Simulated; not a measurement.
SiP5, before and after

The guess for SiP5 was proposed by analogy with related compounds (Cm, No. 8). Its size is a guess.

start.cif

```cif
data_structure
_symmetry_space_group_name_H-M 'Cm'
_symmetry_Int_Tables_number 8
_cell_length_a 5.9800
_cell_length_b 10.3600
_cell_length_c 4.0700
_cell_angle_alpha 90.000
_cell_angle_beta 119.300
_cell_angle_gamma 90.000
_cell_volume 219.89
loop_
_atom_site_label
_atom_site_type_symbol
_atom_site_symmetry_multiplicity
_atom_site_Wyckoff_symbol
_atom_site_fract_x
_atom_site_fract_y
_atom_site_fract_z
_atom_site_occupancy
Si1 Si 2 a 0.00000 0.00000 0.00000 1
P1 P 4 b 0.00000 0.66670 0.00000 1
P2 P 4 b 0.95000 0.83330 0.35000 1
P3 P 2 a 0.45000 0.00000 0.35000 1
```

The calculation used DFT PBE, scalar-relativistic, plane waves, PAW. Cutoff 420 eV, Gaussian smearing, Γ-centred meshes. Cell and atoms relax first on a coarse mesh, the cell is then made exact in the group found at 0.06 to 0.08 Å, and last on a converged mesh; the steps can't lower the symmetry of their start. No spin polarisation.

end.cif

```cif
data_structure
_symmetry_space_group_name_H-M 'Cm'
_symmetry_Int_Tables_number 8
_cell_length_a 5.9749
_cell_length_b 10.3927
_cell_length_c 3.7677
_cell_angle_alpha 90.000
_cell_angle_beta 121.944
_cell_angle_gamma 90.000
_cell_volume 198.53
loop_
_atom_site_label
_atom_site_type_symbol
_atom_site_symmetry_multiplicity
_atom_site_Wyckoff_symbol
_atom_site_fract_x
_atom_site_fract_y
_atom_site_fract_z
_atom_site_occupancy
Si1 Si 2 a 0.98787 0.00000 0.95839 1
P1 P 4 b 0.00310 0.66684 0.01187 1
P2 P 4 b 0.94769 0.83733 0.35437 1
P3 P 2 a 0.46054 0.00000 0.35912 1
```

The symmetry stays Cm (No. 8). The volume per atom shrinks by 9.7 %, from 18.3 to 16.5 Å³. The shortest distance goes from 2.35 Å (Si–P and P–P) to 2.26 Å (P–P).

| Item | Value |
| --- | --- |
| Volume per atom | 16.54 Å³ |
| Density | 3.06 g/cm³ |
| Energy over the elements | +0.02 eV/atom |
| Gap on the 8×8×10 mesh of the 6-atom cell | 0 eV (a metal) |

Formation energies are uncorrected and refer to the elements' standard structures at the same level. The references include black phosphorus. The formation energy is too near zero to say whether this cell lies below the elements.

The last run used Gaussian smearing of 0.10 eV. The k mesh leaves some 4 meV/atom of noise in the energy of each metallic cell. An odd number of electrons in the primitive cell allows no gap without spin; a larger cell or a magnetic state could open one. The cell is a metal run without spin; a magnetic state may lie lower. The reference form of P is held partly by dispersion forces, which this level lacks. A later test with randomly moved atoms came back to the same energy, though modes that don't fit the test's cell weren't probed. Another cell of the same search, in P-3m1, lies 43 meV/atom lower, so this cell isn't the stable form at this level.

Cost: 3 of the runs behind this (PBE cell relaxation; inputs of 6 to 12 atoms) took 78 s to 7.5 min of wall time each, on one thread of Intel Xeon at 2.5 GHz (Skylake/Cascade Lake). Launch command: `dft run input.yaml --threads 1 --pin off --max-ram 2560MiB --backend cpu --events-out ev --progress --plain --runs-dir out`. The hosts were shared with other jobs. The program was a development build.
